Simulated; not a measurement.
Al₃B₂N: competing structures

All numbers below come from DFT PBE, scalar-relativistic, plane waves, PAW. All cells share a 420 eV cutoff and Γ-centred k meshes spaced at most about 0.3 Å⁻¹ (about 0.25 or finer for metals, 2π included). No spin polarisation.

Formation energies are uncorrected and refer to the elements' standard structures at the same level (N₂ as a molecule).

These are static total energies at zero pressure. Larger cells and other orderings weren't all tried, so the list isn't exhaustive. No dispersion correction is applied, so the spacing and binding between layers, chains or molecules are poorly described (P4/mmm at 15.6 Å³/atom), and this can change margins and order among such cells.

Invented guesses were relaxed alike, and ends that match in structure were merged. ΔE counts from the first row. Coordination counts B or N atoms around Al (for each partner element, those within 1.25 times its shortest distance or 1.15 times the sum of covalent radii, where it is the nearest in units of that sum or under 1.3; a plus sign parts groups by distance over the sum of covalent radii; the shortest distance is added where it exceeds 1.18 times the sum of covalent radii; a slash parts the counts of unlike sites). The ends were matched against large subsets of the Crystallography Open Database and the Materials Project, so a missing match doesn't prove that a structure is unreported.

```csv
#,reached from,type and space group,atoms,Å³/atom,coordination,ΔE (meV/atom),gap on mesh (eV),in databases
1,Tb2Al3Fe type (R-3m),R-3m (No. 166),6,10.7,Al 4+4,0,0.00,no match
2,NaH2Pd3 type (Cmmm),Cmmm (No. 65),6,12.5,Al 2/4,64,0.00,no match
3,random cell,P6/mmm (No. 191),6,21.7,Al 2/6 from 3.4 Å,339,0.00,no match
4,random cell,P4/mmm (No. 123),6,12.8,Al 2/4,861,0.00,no match
5,random cell,P4/mmm (No. 123),6,15.6,Al 1 from 2.9 Å/32 from 5.8 Å,949,0.00,no match
```

The lowest: Space group R-3m (No. 166), trigonal, a = 5.456 Å, c = 7.479 Å. Al is surrounded by 2 N at 2.01 Å, 2 B at 2.30 Å, 4 Al at 2.73 Å and 4 B at 2.85 Å; B is surrounded by 1 B at 1.63 Å and 3 Al at 2.30 Å; N is surrounded by 6 Al at 2.01 Å. Its energy over the elements is +0.18 eV/atom. It can't be a ground state, since the elements alone are lower. An observed structure of this formula, if there is one, may be missing.

```xyz
6
Lattice="2.7282 1.5752 2.4931 -2.7282 1.5752 2.4931 0.0000 -3.1503 2.4931" Properties=species:S:1:pos:R:3 pbc="T T T"
Al   -1.3641    0.7876    1.2466
Al    1.3641    0.7876    1.2466
Al    0.0000   -1.5752    1.2466
B     0.0000    0.0000    4.5570
B     0.0000    0.0000    2.9223
N     0.0000    0.0000    0.0000
```

The second: Space group Cmmm (No. 65), orthorhombic, a = 6.955 Å, b = 7.218 Å, c = 2.995 Å. Al on a site of symmetry mmm has 2 B at 2.25 Å; Al on a site of symmetry 2/m has 4 B at 2.34 Å; B has 1 N at 1.36 Å and 5 Al at 2.25–2.34 Å; around N lie 2 B at 1.36 Å. Counting B or N atoms around Al, the first has Al 4+4 and the second has Al 2/4. The first holds B–B pairs (shortest 1.63 Å); in the second the shortest B–B distance is 2.71 Å. Cells relaxed within their symmetry can be saddle points.

```
Al B N
1.0
     3.47750   -3.60893    0.00000
     3.47750    3.60893    0.00000
     0.00000    0.00000    2.99521
Al B N
3 2 1
Direct
  0.00000 0.00000 0.00000
  0.50000 0.00000 0.50000
  0.00000 0.50000 0.50000
  0.31196 0.68804 0.00000
  0.68804 0.31196 0.00000
  0.50000 0.50000 0.00000
```

Some candidate types were left out of the draw beforehand, so a known form may be missing.
